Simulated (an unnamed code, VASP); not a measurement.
# ZnSe in VASP and in the unnamed code

```xyz
2
Lattice="0.0465 2.8497 2.8497 2.8497 0.0465 2.8497 2.8497 2.8497 0.0465" Properties=species:S:1:pos:R:3 pbc="T T T"
Zn    0.0079    0.0079    0.0079
Se    1.4286    1.4286    1.4286
```

Alike in both runs: task single point; functional PBEsol; k mesh 9 × 9 × 9; no spin polarisation.

```csv
,VASP,unnamed code
version,VASP 6.6.1,unnamed code
potentials or method,"VASP PAW PBE potentials, release 64 (Zn, Se), cutoff 520 eV","scalar-relativistic, all-electron LAPW"
occupations,"gaussian, width 0.01 eV",fixed
```

```tsv
	VASP	unnamed code	unnamed code less VASP
gap on the k mesh at the Fermi level (eV)	1.14	1.14	-0.001
least direct gap on the mesh (eV)	1.14	1.14	-0.001
```

The unnamed code ran all-electron here, so the differences hold the error of VASP's frozen core and of both bases.

 Expect the measured gap to be larger: semilocal functionals such as PBEsol lack the derivative discontinuity.

How long it took:

|  | VASP | unnamed code |
| --- | --- | --- |
| wall time | not given | 12 s |
| run on | 1 core | 4 threads |
| processor | Intel Xeon Platinum 8488C (Sapphire Rapids) | Intel Xeon Platinum 8488C (Sapphire Rapids) |
| launch command | `mpirun -np 1 vasp_std > vasp.out` | `dft run input.yaml --threads 4 --pin off --max-ram 8192MiB --backend cpu --events-out ev --progress --plain --runs-dir out` |

Each run was timed once on a shared host, so it is rough. A time includes anything else that the run computed. The unnamed code was a development build. These times show the scale of the cost.
